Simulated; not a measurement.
Formation energy of NaFeO2-type NaGdS2

Method: PBE, scalar-relativistic; collinear spin; PAW, 420 eV, 10×10×10 k-mesh, Gaussian smearing of 0.05 eV; PAW files: the program's generated set soft_2.

The start was a prototype's sites filled with these elements; the Crystallography Open Database holds the compound in this structure.

It takes space group R-3m (No. 166, trigonal). The conventional cell has a = 4.036 Å, b = 4.036 Å, c = 20.024 Å, α = 90.00°, β = 90.00°, γ = 120.00°. Around Na (site symmetry -3m) lie 6 S at 2.95 Å. Gd (site symmetry -3m) is surrounded by 6 S at 2.78 Å. S (site symmetry 3m) is surrounded by 3 Gd at 2.78 Å and 3 Na at 2.95 Å. (Shells end 15 % past the nearest neighbour.)

The elements were computed in their standard states with the same datasets, cutoff and functional. The compound's run is ferromagnetic, with site spin moments Gd 6.90 μB. Absolute energies hang on the potentials; compare differences alone.

Energy of the relaxed cell (4 atoms, smearing extrapolated to zero): -12630.181 eV. Elements, in eV/atom: Na -1486.415, Gd -9332.227, S -902.059.

Task: What is the formation energy?

Result: [-12630.181 − (1 × -1486.415 + 1 × -9332.227 + 2 × -902.059)] / 4 = -1.85 eV/atom, or -179 kJ per mole of atoms.

The value is for 0 K, without zero-point energy. Uncorrected semilocal values for oxides, chalcogenides and halides often miss by tenths of an eV an atom. A negative value shows stability against the elements alone, not against other compounds or structures.

Bader charges against formal ones: Na +0.85 (+1), Gd +1.84 (+3), S −1.34 (−2). The cations give up 67 % of the formal charge; Bader charges stay under formal ones because the anions' density reaches into the cations' basins.

Formal charges Na⁺, Gd³⁺, S²⁻ leave Gd³⁺ with an open 4f⁷ shell. A part-filled shell gives a gap only if something splits it: here on each such atom exchange fills one spin channel and leaves the other empty, so the half-filled shell acts almost as a closed one, and the gap is 1.75 eV.

Semilocal functionals without a U place occupied f levels too high and empty ones too low, so gaps that touch them come out too small. For elements this heavy, spin–orbit coupling would shift levels and gaps; it isn't included here. The run wasn't fully tested for a lower electronic state. Site moments are of spin, integrated over atomic spheres. The moments were started parallel, and the real magnetic order may be another.

Run time: the run behind this (4 atoms in its input, 2 SCF iterations) took 2.2 min (wall time) on 2 threads of Arm Neoverse N1, with a peak memory of 1.5 GiB. Launch command: `dft run input.yaml --threads 2 --pin off --max-ram 2662MiB --backend cpu --events-out ev --progress --plain --runs-dir out`. The host was shared with other jobs. The program was a development build.
